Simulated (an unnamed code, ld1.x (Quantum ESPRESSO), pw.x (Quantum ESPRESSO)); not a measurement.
**Equation-of-state test of one PAW potential (C)**

ld1.x (Quantum ESPRESSO) 7.5 input, shortened:

```
&input
   title='C', zed=6., rel=1, dft='PBE', iswitch=3,
   config='[He] 2s2 2p2 3d-2'
 /
 &inputp
   pseudotype=3, lpaw=.true., tm=.true., lloc=-1, rcloc=1.30,
   nlcc=.true.,
   which_augfun='PSQ', rmatch_augfun_nc=.true.
 /
6
2S  1  0   2.00   0.00  1.15  1.50  0.0
2S  1  0   0.00   0.20  1.15  1.50  0.0
2P  2  1   2.00   0.00  1.65  2.25  0.0
2P  2  1   0.00   1.25  1.65  2.25  0.0
3D  3  2  -2.00   0.40  1.65  2.05  0.0
3D  3  2  -2.00   2.60  1.65  2.05  0.0
 &test
   configts(1)='2s2 2p2'
 /
```

Atomic tests: cutoffs needed: 12 Ry and 18 Ry (the cutoffs (Ry, on a coarse ladder) from which the occupation-weighted sum of valence levels, in a spherical-Bessel basis at the reference potential, stays within 10 and 1 mRy of its value at 400 Ry); ghost test: no extra level below or beside the all-electron valence levels (s, p, d, f tested) (spherical-Bessel basis up to 400 Ry, 20 bohr box); largest excitation error: +8.8 meV (all-electron minus pseudo) for 2s1 2p2, out of 7 test configurations.

Crystal test: fcc C in pw.x 7.5, no spin, 18³ k-points, Fermi–Dirac smearing 0.01 Ry, cutoffs 40/320 Ry. The reference is all-electron LAPW (unnamed code) with the same functional, mesh and smearing; V0 and B0 come from Birch–Murnaghan fits to the pressures at five volumes. Errors are pseudo minus all-electron; Δ is the rms difference of the E(V) curves that follow from these fits, minima aligned, over ±6 % about the mean V0. Mesh and smearing are coarse, so the numbers serve the comparison and aren't converged zero-temperature values; the lattice is a test structure that the element need not adopt.

```tsv
V (Å³/atom)	P all-electron (GPa)	P pseudo (GPa)
7.083	5.44	-16.26
7.270	1.19	-18.89
7.456	-2.58	-21.04
7.642	-5.94	-23.13
7.829	-8.92	-24.93
```

All-electron: a0 = 3.083 Å (V0 = 7.33 Å³/atom), B0 = 151.8 GPa.

Pseudopotential: mean pressure error (GPa): -18.69. The pressure does not cross zero within the volumes sampled, so no fit is given. The largest radius (2.25 bohr) exceeds half the bond length (2.07 bohr), so the spheres overlap, which is one possible source of error among others. This is a poor potential for the solid. The atomic tests give no hint of an error of this size, and its cause was not traced.

At the middle volume, how do free energy and pressure move when the wave cutoff is lowered (ecutrho held at 320 Ry)?

```tsv
cutoff (Ry)	shift of F (meV/atom)	shift of P (GPa)
18	+110.9	+2.33
24	+73.5	+5.58
32	+39.2	+1.04
```

Input at the middle volume:

```
&control
  calculation='scf', prefix='x', pseudo_dir='./', outdir='./tmp', tstress=.true., disk_io='low'
/
&system
  ibrav=0, nat=1, ntyp=1, ecutwfc=40, ecutrho=320, nbnd=9,
  occupations='smearing', smearing='fd', degauss=0.01
/
&electrons
  conv_thr=1e-09, mixing_beta=0.4, electron_maxstep=70
/
ATOMIC_SPECIES
C 1.0 C.UPF
CELL_PARAMETERS angstrom
  0.00000000 1.55057211 1.55057211
  1.55057211 0.00000000 1.55057211
  1.55057211 1.55057211 0.00000000
ATOMIC_POSITIONS crystal
C 0.0000 0.0000 0.0000
K_POINTS automatic
18 18 18 0 0 0
```

```bash
pw.x < C.scf.in > C.scf.out
```

Lines of the output:

```
Message from routine setup:
     using ibrav=0 with symmetry is DISCOURAGED, use correct ibrav instead
     lattice parameter (alat)  =       4.1439  a.u.
     unit-cell volume          =      50.3156 (a.u.)^3
     number of electrons       =         4.00
     number of Kohn-Sham states=            9
     kinetic-energy cutoff     =      40.0000  Ry
     charge density cutoff     =     320.0000  Ry
     scf convergence threshold =      1.0E-09
     Exchange-correlation= SLA  PW   PBX  PBC
     number of k points=   195  Fermi-Dirac smearing, width (Ry)=  0.0100
     iteration #  1     ecut=    40.00 Ry     beta= 0.40
     total energy              =     -18.13176740 Ry
     estimated scf accuracy    <       0.00370581 Ry
     iteration #  2     ecut=    40.00 Ry     beta= 0.40
     total energy              =     -18.13129236 Ry
     estimated scf accuracy    <       0.00099689 Ry
     iteration #  3     ecut=    40.00 Ry     beta= 0.40
     total energy              =     -18.13135527 Ry
     estimated scf accuracy    <       0.00000961 Ry
     iteration #  4     ecut=    40.00 Ry     beta= 0.40
     total energy              =     -18.13135579 Ry
     estimated scf accuracy    <       0.00000014 Ry
     iteration #  5     ecut=    40.00 Ry     beta= 0.40
     total energy              =     -18.13135577 Ry
     estimated scf accuracy    <       0.00000010 Ry
     iteration #  6     ecut=    40.00 Ry     beta= 0.40
     the Fermi energy is    10.0274 ev
!    total energy              =     -18.13135578 Ry
     estimated scf accuracy    <          3.1E-10 Ry
     smearing contrib. (-TS)   =      -0.00172980 Ry
     The total energy is F=E-TS. E is the sum of the following terms:
     one-electron contribution =       4.46625039 Ry
     hartree contribution      =       0.37868362 Ry
     xc contribution           =      -4.28852586 Ry
     ewald contribution        =     -12.51772560 Ry
     one-center paw contrib.   =      -6.16830853 Ry
     convergence has been achieved in   6 iterations
          total   stress  (Ry/bohr**3)                   (kbar)     P=     -210.44
```

The run at the middle volume (195 k-points, 6 iterations) took about 6.1 s on one core of a shared host (Intel(R) Xeon(R) 6975P-C, 64 threads, 496 GiB, load 44).
